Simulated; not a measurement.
An input:

```yaml
crystal:
  lattice:
    - [3.7002556967, 0.0, 0.0]
    - [-1.8501278484, 3.2045154338, 0.0]
    - [0.0, 0.0, 6.1012453696]
  atoms:
    - { symbol: Pb, position: [0.3333333333, 0.6666666667, 0.25] }
    - { symbol: Pb, position: [0.6666666667, 0.3333333333, 0.75] }
hamiltonian:
  xc: blyp
  pseudopotentials:
    kind: paw
    paw:
      Pb: "pseudopotentials/Pb.paw"
basis:
  ecutwfc: 420
  fft_grid_basis: typed
kpoints:
  mp_grid: { grid: [11, 11, 6], shift: [0, 0, 0] }
magnetization:
  spin_polarized: false
scf:
  occupations: { method: fermi_dirac, width: 0.1 }
  lower_state_search: "off"
output:
  stress: true
```

Output

```
Engine: dft, aarch64-unknown-linux-gnu
Pseudopotentials: kind: paw
Pseudopotential: Pb, paw, valence charge 14, recommended cutoff 420 eV (normal) 
Functional definition: BLYP
  parameter beta = 0.0042
  parameter a = 0.04918
  parameter b = 0.132
  parameter c = 0.2533
  parameter d = 0.349
  exchange = b88_x(beta = beta)
  correlation = lyp_c(a = a, b = b, c = c, d = d)
Crystal: 2 atoms, lattice volume = 72.346 Å³
Basis set: ecut = 420 eV, 1401 PW (Γ), exchange–correlation on 50×50×90 points (8 copies of the dense FFT grid, shifted against one another)
Bands: 18, of which v1, the nominal top of the filled ones, is band 14 counted from 1 (13 counted from 0)
Symmetry: 24 space group operations
Space group: P63/mmc (ITA 194), of the structure as read, at distance tolerance 4.2e-5 Å
k-points: 64 of 726
Non-local potential: Pb, projectors of the file, l = 0: 2, l = 1: 2, l = 2: 2, l = 3: 2
PAW form: soft (Blöchl's): semilocal exchange-correlation on the pseudo side does not see the compensation charge
PAW frozen core: Pb, regenerated for the run's functional, and the local potential with it (the file was generated under x = pbe(κ = 0.804, μ = 0.2195149727645171), c = pbe(β = 0.06672455060314922))
PAW one-centre angular grid: Pb, 590 points (default); XC on 64 Gauss nodes
Initial density: superposition of atomic densities (neutral atoms: chi_scale 0, normalization atom), corrected by the library's trained network
Initial wavefunctions: pseudopotential atomic-orbital guess
Functional: x = b88, c = lyp
SCF iter   1: F=—  HF=-23869.267696 eV  |F-HF|=—  |Δ(HF+E_count)|=         —  Δρ=5.11e-3  dr2=1.35e-2  ethr=1.77e-3  ⟨swp⟩=6.1  Hψ=5281  notcnv=0
SCF iter   2: F=—  HF=-23869.265489 eV  |F-HF|=—  |Δ(HF+E_count)|=   2.21e-3  Δρ=3.13e-3  dr2=5.69e-3  ethr=4.81e-5  ⟨swp⟩=1.2  Hψ=1678  notcnv=0
SCF iter   3: F=—  HF=-23869.265747 eV  |F-HF|=—  |Δ(HF+E_count)|=   2.57e-4  Δρ=7.70e-4  dr2=5.73e-4  ethr=2.03e-5  ⟨swp⟩=2.0  Hψ=2044  notcnv=0
SCF iter   4: F=—  HF=-23869.266046 eV  |F-HF|=—  |Δ(HF+E_count)|=   2.99e-4  Δρ=1.14e-3  dr2=6.16e-4  ethr=2.04e-6  ⟨swp⟩=2.0  Hψ=2046  notcnv=0
SCF iter   5: F=—  HF=-23869.265796 eV  |F-HF|=—  |Δ(HF+E_count)|=   2.51e-4  Δρ=3.22e-4  dr2=5.04e-5  ethr=2.04e-6  ⟨swp⟩=2.0  Hψ=1916  notcnv=0
SCF iter   6: F=—  HF=-23869.265779 eV  |F-HF|=—  |Δ(HF+E_count)|=   1.67e-5  Δρ=6.40e-5  dr2=2.36e-6  ethr=1.80e-7  ⟨swp⟩=2.0  Hψ=2010  notcnv=0
SCF iter   7: F=-23869.265779 eV  HF=-23869.265779 eV  |F-HF|=2.70e-8  |Δ(HF+E_count)|=   4.83e-7  Δρ=8.96e-6  dr2=7.42e-8  ethr=3.57e-10  ⟨swp⟩=3.2  Hψ=5185  notcnv=0
SCF 1 converged in 7 iterations: F = -23869.265779 eV  dr2 = 7.42e-8
SCF converged after 7 iterations
Free energy (F): -23869.265779 eV
Harris-Foulkes:  -23869.265779 eV  (|F-HF|=2.70e-8)
Internal energy: -23869.217528 eV  (E = F + TS)
E sigma→0 (E₀):  -23869.241654 eV
Entropy (-TS):   -0.048251 eV (-24.126 meV/atom)
Fermi energy:    8.974371 eV
--- Per-component energies (eV) ---
  E_band       = -126.652150
  E_kinetic    = 575.718225
  E_local      = -2258.884046  (includes V_loc(G=0)·N_el)
  E_nonlocal   = 693.679642
  E_hartree    = 890.909720
  E_xc         = -435.361505
  E_vxc        = -257.325982  (∫ρ·V_xc dr)
  E_paw        = -20870.342455  (= ΣΔE_a)
  E_vpaw       = -661.672138  (= ΣTr[D̂ρ^β])
  E_aug_tail   = 0.000090  (compensation charges beyond the density's cutoff)
  E_ewald      = -2464.708447
  E_core_change = -0.228752  (= ΣΔE_core)
  E_smearing   = -0.048251  (= −TS)
  E_closure    = 0.000000  (closes the sum)
  Σ components = -23869.265779   (vs F -23869.265779, Δ=0.00e0)
--- Stress (GPa, compression-positive) ---
       -1.231695       0.000000       0.000000
       -0.000000      -1.231695       0.000000
        0.000000       0.000000      -1.258861
  P = ⅓ Tr σ = -1.2408 GPa (-12.408 kbar)
```

The BLYP equation of state behind this (2 atoms in its input) needed 2.2 s of wall time on 2 threads of Arm Neoverse V1. The host was shared, so the time is rough. The program was a development build.
